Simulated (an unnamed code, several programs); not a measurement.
Ca2TeSe as one 4-atom ordering (R-3m) on the rocksalt lattice, relaxed with PBE in the unnamed code (plane waves, PAW): space group R-3m (No. 166), trigonal; conventional cell a = 4.361 Å, c = 21.458 Å, 29.45 Å³ an atom. Se has 6 Ca at 3.02 Å; Te has 6 Ca at 3.16 Å; Ca has 3 Se at 3.02 Å and 3 Te at 3.16 Å. The cell was then scaled with its shape and fractional coordinates held, which makes it stiffer than a relaxed compression. These are computed values for a spin-unpolarised cell that may be hypothetical; none is a measurement.

```csv
V (Å³/atom),E (meV/atom)
27.685,15.43
28.569,3.65
29.453,0.00
31.220,12.61
```

Question: Pass a cubic E = c₀ + c₁u + c₂u² + c₃u³, with u = V − 29.232 Å³, through these points.

Answer: c₀ = 0.21, c₁ = -1.974, c₂ = 4.666, c₃ = -0.2694 (meV and Å³).

Question: Where is the minimum, and what bulk modulus follows?

Answer: dE/du = 0 at u = +0.216, so V₀ = 29.45 Å³. B = V₀ d²E/dV² = 29.45 × (2c₂ + 6c₃u) = 29.45 × 8.983 = 265 meV/Å³, and 1 meV/Å³ is 0.16022 GPa: 42 GPa. A third-order Birch-Murnaghan fit to all five points gives 29.45 Å³ and 42 GPa.

Question: Predict the energy and the pressure at the withheld volume, 30.336 Å³.

Answer: With u = +1.104: E ≈ 3.36 meV and P = −dE/dV ≈ -1.18 GPa. The run gives 3.31 meV and, from its stress, -1.17 GPa.

Run times: 5 of the runs behind this (PBE single point; inputs of 4 atoms) took 5.7 to 6.9 s of wall time each (median 6.1 s), on 2 threads of Arm Neoverse N1. Launch command: `dft run input.yaml --threads 2 --pin off --max-ram 2764MiB --backend cpu --events-out ev --progress --plain --runs-dir out`. The hosts were shared with other jobs. The unnamed code was a development build.
